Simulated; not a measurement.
# linear Ag chain: how converged is the conductance?, part 2 of 4

Aim: which of lead length, box width, cutoff and smearing moves the conductance, and what does each cost?

DFT PBE, plane waves, PAW; relaxation of a chain's period (the session's first sound run).

So far. Step 2 (Relaxation of atoms and period): The cell's length comes to 2.653 Å with no moment.

## (3) The open system, lattice sites 14, setting base run

This step: DFT PBE, plane waves, PAW; transmission of a junction in a chain.

System of this step: linear Ag chain, one atom replaced by O. The cell holds 14 atoms: 13 Ag and 1 O. Cell: a = 7.500 Å, b = 7.500 Å, c = 35.721 Å, α = 90.0°, β = 90.0°, γ = 90.0°. Vacuum lies along a and b. The structure's axis is c.

The base run has 14 atoms, a box of 7.5 Å, 420 eV and a smearing of 0.05 eV. The cell is read as a scatterer between two semi-infinite leads, named by two sites one period apart, and the states in its potential are matched to the leads' at each energy.

File input.yaml:

```yaml
crystal:
  lattice:
    - [7.5, 0.0, 0.0]
    - [0.0, 7.5, 0.0]
    - [0.0, 0.0, 35.7214273302]
  atoms:
    - { symbol: Ag, position: [0.5, 0.5, 0.0] }
    - { symbol: Ag, position: [0.5, 0.5, 0.074272003] }
    - { symbol: Ag, position: [0.5, 0.5, 0.148544006] }
    - { symbol: Ag, position: [0.5, 0.5, 0.222816009] }
    - { symbol: Ag, position: [0.5, 0.5, 0.297088011] }
    - { symbol: Ag, position: [0.5, 0.5, 0.371360014] }
    - { symbol: Ag, position: [0.5, 0.5, 0.445632017] }
    - { symbol: O, position: [0.5, 0.5, 0.5] }
    - { symbol: Ag, position: [0.5, 0.5, 0.554367983] }
    - { symbol: Ag, position: [0.5, 0.5, 0.628639986] }
    - { symbol: Ag, position: [0.5, 0.5, 0.702911989] }
    - { symbol: Ag, position: [0.5, 0.5, 0.777183991] }
    - { symbol: Ag, position: [0.5, 0.5, 0.851455994] }
    - { symbol: Ag, position: [0.5, 0.5, 0.925727997] }
kpoints:
  mp_grid: { grid: [1, 1, 4] }
scf:
  occupations: { method: fermi_dirac, width: 0.05 }
hamiltonian:
  xc: pbe
output:
  transmission:
    e_range: [-2, 2]
    de: 0.035
    kmesh: [1, 1]
    reduced_basis: true
    leads: [[13, 0]]
  write_potential: true
  write_density: true
  volumetric_format: npy
```

Launch:

```console
$ dft run input.yaml --threads 4 --pin off --max-ram 8192MiB --backend cpu --events-out ev --progress --plain --runs-dir out
```

Numbers of over 12 decimals in the logs are rounded to 6 here.

The program printed:

```text
[...]
Crystal: 14 atoms, lattice volume = 2009.330 Å³
Basis set: ecut = 420 eV, 39255 PW (Γ)
Bands: 152, of which v1, the nominal top of the filled ones, is band 127 counted from 1 (126 counted from 0)
Symmetry: 16 space group operations
[...]
k-points: 3 of 4
[...]
SCF iter   1: F=—  HF=-99224.272500 eV  |F-HF|=—  |Δ(HF+E_count)|=         —  Δρ=6.59e-3  dr2=7.55e0  ethr=1.77e-3  ⟨swp⟩=7.7  Hψ=1981  notcnv=0  defer=1
[...]
SCF iter  15: F=-99224.046679 eV  HF=-99224.046679 eV  |F-HF|=8.96e-9  |Δ(HF+E_count)|=   9.35e-8  Δρ=8.61e-7  dr2=1.75e-8  ethr=3.95e-11  ⟨swp⟩=12.7  Hψ=1641  notcnv=0
SCF 1 converged in 15 iterations: F = -99224.046679 eV  dr2 = 1.75e-8
[...]
transmission: 45 of 270 steps passed
transmission: 90 of 270 steps passed
[...]
transmission: 270 of 270 steps passed
WARN: The output density's exchange-correlation potential varies sharply where the density is thin. Do not read a vacuum level from v_tot or v_xc, or from such a field of the output density. On a cell that repeats whose density bears no net charge and no dipole along the vacuum's axis use v_es (v_loc + v_h of the components); under efield.dipole_correction with no amplitude use v_es + v_field, which holds any externa [...]
SCF converged after 15 iterations
Free energy (F): -99224.046679 eV
[...]
Internal energy: -99223.912214 eV  (E = F + TS)
E sigma→0 (E₀):  -99223.979446 eV
Entropy (-TS):   -0.134465 eV (-9.605 meV/atom)
Fermi energy:    -2.806618 eV
[...]
--- Band table (eV) ---
  k-point 0: bands = [... 123 lower, -3.2363, -2.8928, -2.8928, -2.8253, -2.5963, -1.9559, -1.5339, -0.6485, ... 21 higher]
  k-point 1: bands = [... 123 lower, -3.1706, -2.8928, -2.8928, -2.8856, -2.5270, -2.0360, -1.4407, -0.7560, ... 21 higher]
  k-point 2: bands = [... 123 lower, -3.1184, -2.9443, -2.8929, -2.8929, -2.4590, -2.1142, -1.3449, -0.8625, ... 21 higher]
--- Transmission ---
  basis      : 497 plane waves across, 45 finite elements along
  points     : 1, standing for a mesh of 1 x 1
  filling    : by the input's occupations and mesh, since the crystals that have channels conduct as metals do. If one of these is a semiconductor, that mesh has misplaced its level
  energies   : 115 from -2.000000 to 1.990000 eV about the Fermi level, 0.035000 eV apart; the leads are filled to 0.000000 eV, and channels, transmission and decay are at -0.005000 eV
  crystal 0  : Ag1, at the sites [13, 0], period 2.6531 Å, over 34.49 Å; its Hamiltonian steps by up to 47.9 meV: too much for a lead, lay more layers or, if its atoms are ordered, name the step of that order
    offset         : up to 0.0000 Å between an atom of the period and one for which it stands
    filled         : 8.5 meV under the level at which it is neutral
    channels       : 1.000000e0 a spin
    conductance    : 1.3774e14 S/m² at 300 K; may be off by some 0.0 % by where its bands' edges are placed, 0.0 % from the distance to neutral
  junction   : crystal 0 to crystal 0, 0.63 to 33.70 Å
    transmission   : 3.071516e-1 a spin
    error estimate : 6.581120e-5 a spin from the reduction of the transverse basis, at the most 1.197360e-3 at -1.965000 eV
    conductance    : 4.2049e13 S/m² at 300 K (4.2028e13 on every other energy)
    error estimate : 0.0 % from the energy spacing and 0.0 % from band edges of the leads and from resonances (wavevectors taken as independent; lower de), 0.0 % from the reduction of the transverse basis, 3.3 % from the steps of its leads' Hamiltonians or their offsets (lay more layers), 0.3 % from the distance to neutral
    resistance     : 1.6522e-2 Ω µm² beyond half of each lead's own
```

It took 50 s on 4 threads of Arm Neoverse V1, shared host; peak memory 3.9 GiB.

Reading the cycles: dr2 is the Hartree energy of the density residual (eV), the measure of convergence; HF is the Harris–Foulkes estimate of the energy, which meets the free energy F at convergence.

This run has no spin polarisation although its electron count is odd.

This step gave:

```
energy at zero smearing                                      : -99223.9794 eV
transmission at the energy nearest the Fermi level, one spin : 0.3072
channels at the energy nearest the Fermi level, one spin     : 1
step of the lead's Hamiltonian                               : 47.9 meV
conductance of the lead as this run defines it               : 1.0000 G₀
conductance of the junction                                  : 0.3053 G₀
```

The transmission, one spin by energy, zero at the Fermi level:

```
energy (eV)  transmission, one spin
     -2.000                    1.64
     -1.895                   0.894
     -1.790                   0.998
     -1.755                   0.999
     -1.685                       0
     -1.615                       0
     -1.510                       0
     -1.405                       0
     -1.300                       0
     -1.195                       0
     -1.090                  1.4e-6
     -0.985                  3.4e-4
     -0.915                  9.7e-4
     -0.810                 0.00477
     -0.705                  0.0305
     -0.600                   0.214
     -0.495                   0.998
     -0.390                   0.526
     -0.285                   0.347
     -0.215                   0.318
     -0.110                   0.311
     -0.005                   0.307
      0.100                   0.290
      0.205                   0.263
      0.310                   0.235
      0.415                   0.214
      0.485                   0.203
      0.590                   0.193
      0.695                   0.189
      0.800                   0.188
      0.905                   0.190
      1.010                   0.193
      1.115                   0.196
      1.185                   0.198
      1.290                   0.200
      1.395                   0.202
      1.500                   0.202
      1.605                   0.202
      1.710                   0.202
      1.815                   0.201
      1.885                   0.201
```

Table of open channels of the lead, one spin by energy, zero at the Fermi level:

energy (eV), open channels of the lead, one spin and a bar:
```
    -2.00       3.00 ##############################
    -1.90       1.00 ##########
    -1.79       1.00 ##########
    -1.69       0.00 
    -1.58       0.00 
    -1.48       0.00 
    -1.37       0.00 
    -1.23       0.00 
    -1.12       0.00 
    -1.02       1.00 ##########
    -0.92       1.00 ##########
    -0.81       1.00 ##########
    -0.70       1.00 ##########
    -0.60       1.00 ##########
    -0.49       1.00 ##########
    -0.39       1.00 ##########
    -0.28       1.00 ##########
    -0.18       1.00 ##########
    -0.07       1.00 ##########
    -0.01       1.00 ##########
     0.07       1.00 ##########
     0.17       1.00 ##########
     0.28       1.00 ##########
     0.38       1.00 ##########
     0.48       1.00 ##########
     0.59       1.00 ##########
     0.69       1.00 ##########
     0.80       1.00 ##########
     0.91       1.00 ##########
     1.01       1.00 ##########
     1.11       1.00 ##########
     1.22       1.00 ##########
     1.36       1.00 ##########
     1.47       1.00 ##########
     1.57       1.00 ##########
     1.68       1.00 ##########
     1.78       1.00 ##########
     1.89       1.00 ##########
     1.99       1.00 ##########
```

By hand: the program gives 4.2049 × 10^13 S/m² over the cell's cross-section of 56.25 Å² = 5.625 × 10^-19 m², so one cell conducts 2.365 × 10^-5 S. Divided by G0 = 2e²/h = 7.748 × 10^-5 S this is 0.305 G0, a resistance of 42.3 kΩ.

The conductance is 0.305 G₀, with 1 channel a spin open in the lead. The lead's Hamiltonian steps by 47.9 meV, which the program calls too much for a lead.

## (4) Transmission between the leads, lattice sites 8, k-mesh 1×1×7

System of this step: linear Ag chain, one atom replaced by O. The cell holds 8 atoms: 7 Ag and 1 O. Cell: a = 7.500 Å, b = 7.500 Å, c = 19.803 Å, α = 90.0°, β = 90.0°, γ = 90.0°. Vacuum lies along a and b. The structure's axis is c.

From the base run, the number of lead atoms is changed: the potential has to level off between the scatterer and its image for the ends to act as leads. Against the base run, the mesh along the wire has 7 points against 4.

File input.yaml:

```yaml
crystal:
  lattice:
    - [7.5, 0.0, 0.0]
    - [0.0, 7.5, 0.0]
    - [0.0, 0.0, 19.8028156172]
  atoms:
    - { symbol: Ag, position: [0.5, 0.5, 0.0] }
    - { symbol: Ag, position: [0.5, 0.5, 0.133975996] }
    - { symbol: Ag, position: [0.5, 0.5, 0.267951993] }
    - { symbol: Ag, position: [0.5, 0.5, 0.401927989] }
    - { symbol: O, position: [0.5, 0.5, 0.5] }
    - { symbol: Ag, position: [0.5, 0.5, 0.598072011] }
    - { symbol: Ag, position: [0.5, 0.5, 0.732048007] }
    - { symbol: Ag, position: [0.5, 0.5, 0.866024004] }
kpoints:
  mp_grid: { grid: [1, 1, 7] }
scf:
  occupations: { method: fermi_dirac, width: 0.05 }
hamiltonian:
  xc: pbe
output:
  transmission:
    e_range: [-2, 2]
    de: 0.035
    kmesh: [1, 1]
    reduced_basis: true
    leads: [[7, 0]]
  write_potential: true
  write_density: true
  volumetric_format: npy
```

The program printed:

```text
[...]
Crystal: 8 atoms, lattice volume = 1113.908 Å³
Basis set: ecut = 420 eV, 21755 PW (Γ)
Bands: 84, of which v1, the nominal top of the filled ones, is band 70 counted from 1 (69 counted from 0)
Symmetry: 16 space group operations
[...]
k-points: 4 of 7
[...]
SCF iter   1: F=—  HF=-53688.837839 eV  |F-HF|=—  |Δ(HF+E_count)|=         —  Δρ=4.86e-3  dr2=1.71e0  ethr=1.77e-3  ⟨swp⟩=6.8  Hψ=1377  notcnv=0  defer=5
[...]
SCF iter  14: F=-53688.741113 eV  HF=-53688.741113 eV  |F-HF|=5.16e-9  |Δ(HF+E_count)|=   5.02e-8  Δρ=7.92e-7  dr2=8.98e-9  ethr=7.19e-11  ⟨swp⟩=13.8  Hψ=1186  notcnv=0
SCF 1 converged in 14 iterations: F = -53688.741113 eV  dr2 = 8.98e-9
[...]
transmission: 26 of 156 steps passed
transmission: 52 of 156 steps passed
[...]
transmission: 156 of 156 steps passed
[...]
SCF converged after 14 iterations
Free energy (F): -53688.741113 eV
[...]
Internal energy: -53688.615140 eV  (E = F + TS)
E sigma→0 (E₀):  -53688.678126 eV
Entropy (-TS):   -0.125973 eV (-15.747 meV/atom)
Fermi energy:    -2.991482 eV
[...]
--- Band table (eV) ---
  k-point 0: bands = [... 66 lower, -3.3888, -3.1870, -3.0757, -3.0757, -2.2794, -1.5092, 0.1795, 0.6411, ... 10 higher]
  k-point 1: bands = [... 66 lower, -3.4163, -3.1487, -3.0756, -3.0756, -2.3334, -1.4400, 0.1124, 0.6377, ... 10 higher]
  k-point 2: bands = [... 66 lower, -3.4651, -3.0753, -3.0753, -3.0715, -2.4449, -1.2901, -0.0402, 0.6304, ... 10 higher]
  k-point 3: bands = [... 66 lower, -3.5012, -3.0751, -3.0751, -3.0058, -2.5351, -1.1631, -0.1727, 0.6249, ... 10 higher]
--- Transmission ---
  basis      : 497 plane waves across, 26 finite elements along
  points     : 1, standing for a mesh of 1 x 1
[...]
filled         : 116.0 meV under the level at which it is neutral
    channels       : 1.000000e0 a spin
[...]
junction   : crystal 0 to crystal 0, 0.63 to 17.78 Å
    transmission   : 2.820565e-1 a spin
[...]
conductance    : 3.8804e13 S/m² at 300 K (3.8796e13 on every other energy)
[...]
resistance     : 1.8510e-2 Ω µm² beyond half of each lead's own
```

Elapsed: 31 s, on 4 threads; peak memory 1.8 GiB; 1.9 min of CPU time.

The run finished; it serves as a test, and its numbers are not taken as the result.

## (5) Transmission between the leads, lattice sites 10, k-mesh 1×1×5

System of this step: linear Ag chain, one atom replaced by O. The cell holds 10 atoms: 9 Ag and 1 O. Cell: a = 7.500 Å, b = 7.500 Å, c = 25.109 Å, α = 90.0°, β = 90.0°, γ = 90.0°. Vacuum lies along a and b. The structure's axis is c.

From the base run, the number of lead atoms is changed: the potential has to level off between the scatterer and its image for the ends to act as leads. Against the base run, the mesh along the wire has 5 points against 4.

File input.yaml:

```yaml
crystal:
  lattice:
    - [7.5, 0.0, 0.0]
    - [0.0, 7.5, 0.0]
    - [0.0, 0.0, 25.1090195215]
  atoms:
    - { symbol: Ag, position: [0.5, 0.5, 0.0] }
    - { symbol: Ag, position: [0.5, 0.5, 0.105663304] }
    - { symbol: Ag, position: [0.5, 0.5, 0.211326607] }
    - { symbol: Ag, position: [0.5, 0.5, 0.316989911] }
    - { symbol: Ag, position: [0.5, 0.5, 0.422653214] }
    - { symbol: O, position: [0.5, 0.5, 0.5] }
    - { symbol: Ag, position: [0.5, 0.5, 0.577346786] }
    - { symbol: Ag, position: [0.5, 0.5, 0.683010089] }
    - { symbol: Ag, position: [0.5, 0.5, 0.788673393] }
    - { symbol: Ag, position: [0.5, 0.5, 0.894336696] }
kpoints:
  mp_grid: { grid: [1, 1, 5] }
scf:
  occupations: { method: fermi_dirac, width: 0.05 }
hamiltonian:
  xc: pbe
output:
  transmission:
    e_range: [-2, 2]
    de: 0.035
    kmesh: [1, 1]
    reduced_basis: true
    leads: [[9, 0]]
  write_potential: true
  write_density: true
  volumetric_format: npy
```

The program printed:

```text
[...]
Crystal: 10 atoms, lattice volume = 1412.382 Å³
Basis set: ecut = 420 eV, 27659 PW (Γ)
Bands: 107, of which v1, the nominal top of the filled ones, is band 89 counted from 1 (88 counted from 0)
Symmetry: 16 space group operations
[...]
k-points: 3 of 5
[...]
basis      : 497 plane waves across, 32 finite elements along
  points     : 1, standing for a mesh of 1 x 1
[...]
filled         : 36.0 meV under the level at which it is neutral
    channels       : 1.000000e0 a spin
[...]
junction   : crystal 0 to crystal 0, 0.63 to 23.08 Å
    transmission   : 2.920250e-1 a spin
[...]
conductance    : 4.0118e13 S/m² at 300 K (4.0106e13 on every other energy)
[...]
resistance     : 1.7667e-2 Ω µm² beyond half of each lead's own
[key lines of the parts left out:]
SCF converged after 14 iterations
Free energy (F): -68867.175799 eV
Fermi energy:    -2.904538 eV
```

Elapsed: 32 s, on 4 threads; peak memory 2.2 GiB.

Side by side:

```
                                                    quantity  unsound run  this run  difference
transmission at the energy nearest the Fermi level, one spin      0.28206   0.29203    -0.00997
                        step of the lead's Hamiltonian (meV)        113.4      81.6        31.8
                            conductance of the junction (G₀)      0.28171   0.29125    -0.00954
```

One result that differs is the step of the lead's Hamiltonian, 113 meV against 81.6 meV.

Table of transmission, one spin by energy, zero at the Fermi level:

energy (eV), transmission, one spin and a bar:
```
   -2.000       1.91 ####################
   -1.930       2.88 ##############################
   -1.895       0.98 ##########
   -1.790       1.00 ##########
   -1.685       0.00 
   -1.615       0.00 
   -1.510       0.00 
   -1.405       0.00 
   -1.300       0.00 
   -1.195       0.00 
   -1.090       0.00 
   -0.985       0.00 
   -0.915       0.00 
   -0.810       0.01 
   -0.705       0.03 
   -0.600       0.16 ##
   -0.495       0.99 ##########
   -0.390       0.55 ######
   -0.285       0.36 ####
   -0.215       0.33 ###
   -0.110       0.30 ###
   -0.005       0.29 ###
    0.100       0.28 ###
    0.205       0.26 ###
    0.310       0.24 ###
    0.415       0.23 ##
    0.485       0.22 ##
    0.590       0.21 ##
    0.695       0.20 ##
    0.800       0.19 ##
    0.905       0.19 ##
    1.010       0.19 ##
    1.115       0.19 ##
    1.185       0.19 ##
    1.290       0.19 ##
    1.395       0.19 ##
    1.500       0.20 ##
    1.605       0.20 ##
    1.710       0.20 ##
    1.815       0.20 ##
    1.885       0.20 ##
```

The conductance is 0.291 G₀, with 1 channel a spin open in the lead. The conductance lies -4.6 % from that of the first transmission run. The lead's Hamiltonian steps by 81.6 meV, which the program calls too much for a lead. The largest term of the program's error estimate is 7 %.

## (6) Transmission between the leads, lattice sites 22, k-mesh 1×1×3

System of this step: linear Ag chain, one atom replaced by O. The cell holds 22 atoms: 21 Ag and 1 O. Its edges and angles: a = 7.500 Å, b = 7.500 Å, c = 56.946 Å, α = 90.0°, β = 90.0°, γ = 90.0°. Vacuum lies along a and b. The structure's axis is c.

From the base run, the number of lead atoms is changed: the potential has to level off between the scatterer and its image for the ends to act as leads. Against the base run, the mesh along the wire has 3 points against 4.

File input.yaml:

```yaml
crystal:
  lattice:
    - [7.5, 0.0, 0.0]
    - [0.0, 7.5, 0.0]
    - [0.0, 0.0, 56.9462429474]
  atoms:
    - { symbol: Ag, position: [0.5, 0.5, 0.0] }
    - { symbol: Ag, position: [0.5, 0.5, 0.046589587] }
    - { symbol: Ag, position: [0.5, 0.5, 0.093179174] }
    - { symbol: Ag, position: [0.5, 0.5, 0.139768762] }
    - { symbol: Ag, position: [0.5, 0.5, 0.186358349] }
    - { symbol: Ag, position: [0.5, 0.5, 0.232947936] }
    - { symbol: Ag, position: [0.5, 0.5, 0.279537523] }
    - { symbol: Ag, position: [0.5, 0.5, 0.32612711] }
    - { symbol: Ag, position: [0.5, 0.5, 0.372716698] }
    - { symbol: Ag, position: [0.5, 0.5, 0.419306285] }
    - { symbol: Ag, position: [0.5, 0.5, 0.465895872] }
    - { symbol: O, position: [0.5, 0.5, 0.5] }
    - { symbol: Ag, position: [0.5, 0.5, 0.534104128] }
    - { symbol: Ag, position: [0.5, 0.5, 0.580693715] }
    - { symbol: Ag, position: [0.5, 0.5, 0.627283302] }
    - { symbol: Ag, position: [0.5, 0.5, 0.67387289] }
    - { symbol: Ag, position: [0.5, 0.5, 0.720462477] }
    - { symbol: Ag, position: [0.5, 0.5, 0.767052064] }
    - { symbol: Ag, position: [0.5, 0.5, 0.813641651] }
    - { symbol: Ag, position: [0.5, 0.5, 0.860231238] }
    - { symbol: Ag, position: [0.5, 0.5, 0.906820826] }
    - { symbol: Ag, position: [0.5, 0.5, 0.953410413] }
kpoints:
  mp_grid: { grid: [1, 1, 3] }
scf:
  occupations: { method: fermi_dirac, width: 0.05 }
hamiltonian:
  xc: pbe
output:
  transmission:
    e_range: [-2, 2]
    de: 0.035
    kmesh: [1, 1]
    reduced_basis: true
    leads: [[21, 0]]
  write_potential: true
  write_density: true
  volumetric_format: npy
```

The program printed:

```text
[...]
Crystal: 22 atoms, lattice volume = 3203.226 Å³
Basis set: ecut = 420 eV, 62623 PW (Γ)
Bands: 243, of which v1, the nominal top of the filled ones, is band 203 counted from 1 (202 counted from 0)
Symmetry: 16 space group operations
[...]
k-points: 2 of 3
[...]
basis      : 497 plane waves across, 71 finite elements along
  points     : 1, standing for a mesh of 1 x 1
[...]
filled         : 3.9 meV over the level at which it is neutral
    channels       : 1.000000e0 a spin
[...]
junction   : crystal 0 to crystal 0, 0.63 to 54.92 Å
    transmission   : 3.204221e-1 a spin
[...]
conductance    : 4.3566e13 S/m² at 300 K (4.3524e13 on every other energy)
[...]
resistance     : 1.5694e-2 Ω µm² beyond half of each lead's own
[key lines of the parts left out:]
SCF converged after 15 iterations
Free energy (F): -159937.788860 eV
Fermi energy:    -2.726168 eV
```

Wall time 96 s (4 threads); peak memory 6.3 GiB.

The conductance is 0.316 G₀, with 1 channel a spin open in the lead. The conductance lies +3.6 % from that of the first transmission run. The lead's Hamiltonian steps by 20.5 meV, which the program lets pass, though it counts in the error estimate.

(Part 2 of 4 ends here.)

[Logs are printed without paths, hosts, clocks, repeated set-up lines and the standing remarks that a program may print on its own settings, such as how far it seeks lower states.]

[Hosts, paths, dates, database ids (printed as entryN), source tags and the programs' standing remarks are cut or masked in the printed files.]
